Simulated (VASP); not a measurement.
Crystal: AgAu.

```
Ag Au
1.0
     0.00000    2.58378    2.58378
     2.58378    0.00000    2.58378
     2.58378    2.58378    0.00000
Ag Au
1 1
Direct
  0.50000 0.50000 0.50000
  0.00000 0.00000 0.00000
```

The cell was built by a generator and needn't be a form met in nature.

```yaml
Program: VASP 6.6.1
Task: relaxation of cell and atoms
Functional: PBE
Potentials_or_basis: VASP PAW PBE potentials, release 64 (Ag, Au)
Cutoff: 600 eV
k_mesh: 9 × 9 × 9
Occupations: methfessel-paxton, width 0.1 eV
Spin: no spin polarisation
```

At the start: pressure 26.6 GPa; volume 17.25 Å³/atom.

Problem. Where does the relaxation end?

Solution. Over 4 steps the energy falls by 237.8 meV/atom and the volume is 20.83 Å³/atom (+20.8 %); space group Fm-3m (No. 225, to 0.05 Å).

The path:
| step | energy change (eV) | largest force (eV/Å) | pressure (GPa) | volume (Å³) |
| --- | --- | --- | --- | --- |
| 1 | 0.0000 | 0.0000 | 26.58 | 34.50 |
| 2 | -0.1528 | 0.0000 | -8.85 | 50.85 |
| 3 | -0.4755 | 0.0000 | -0.37 | 41.82 |
| 4 | -0.4757 | 0.0000 | -0.01 | 41.66 |

Final structure:
```yaml
crystal:
  lattice:
    - [0.00000, 2.75150, 2.75150]
    - [2.75150, 0.00000, 2.75150]
    - [2.75150, 2.75150, 0.00000]
  atoms:
    - { symbol: Ag, position: [0.50000, 0.50000, 0.50000] }
    - { symbol: Au, position: [0.00000, 0.00000, 0.00000] }
```

Caveat: the volume moved by over 15 % at a fixed basis, so the end points are rough.

Time and hardware: the PBE cell relaxation behind this (2 atoms in its input) took 57 s (wall time) on one MPI rank of Intel Xeon Platinum 8488C (Sapphire Rapids). Command: `mpirun -np 1 vasp_std > vasp.out`. The host was shared, so the time is rough.
